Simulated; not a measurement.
This trial cell of Si3Sn4 was written down by chemical analogy (P-43m, No. 215). Its size is a guess.

```
CELL_PARAMETERS angstrom
5.87882 0.00000 0.00000
0.00000 5.87882 0.00000
0.00000 0.00000 5.87882
ATOMIC_POSITIONS crystal
Si 0.00000 0.50000 0.00000
Si 0.50000 0.00000 0.00000
Si 0.00000 0.00000 0.50000
Sn 0.75000 0.75000 0.25000
Sn 0.75000 0.25000 0.75000
Sn 0.25000 0.75000 0.75000
Sn 0.25000 0.25000 0.25000
```

Method: DFT PBE, scalar-relativistic, plane waves, PAW. Cutoff 420 eV, Gaussian smearing, Γ-centred meshes. Cell and atoms relax first on a coarse mesh, the cell is then made exact in the group found at 0.06 to 0.08 Å, and last on a converged mesh; the steps can't lower the symmetry of their start. No spin polarisation.

A guess keeps its type if space group and coordination stay and the shape of the cell changes little (axis ratios within about 15 %, angles within 6°); the volume may change.

Q: Will the relaxed cell still be of the starting type?

A: It keeps its type. The symmetry stays P-43m (No. 215). The volume per atom grows by 1.5 %, from 29.0 to 29.5 Å³. The shortest distance goes from 2.55 Å (Si–Sn) to 2.61 Å (Si–Sn). Counting neighbours within 15 % of an atom's shortest distance, the start has Si 4, Sn 3 and the end Si 4, Sn 3.

The last run used a 6×6×6 mesh for its 7-atom cell and Gaussian smearing of 0.10 eV. Symmetry constrained the relaxation, so the result can be a saddle point. Another cell of the same search, in C2/m, lies 70 meV/atom lower, so this cell isn't the stable form at this level.

Time and hardware: 3 of the runs behind this (PBE cell relaxation; inputs of 7 atoms) took 18 s to 4.3 min of wall time each, on one thread of Intel Xeon at 2.7 GHz. Launch command: `dft run input.yaml --threads 1 --pin off --max-ram 2560MiB --backend cpu --events-out ev --progress --plain --runs-dir out`. The hosts were shared with other jobs. The program was a development build.
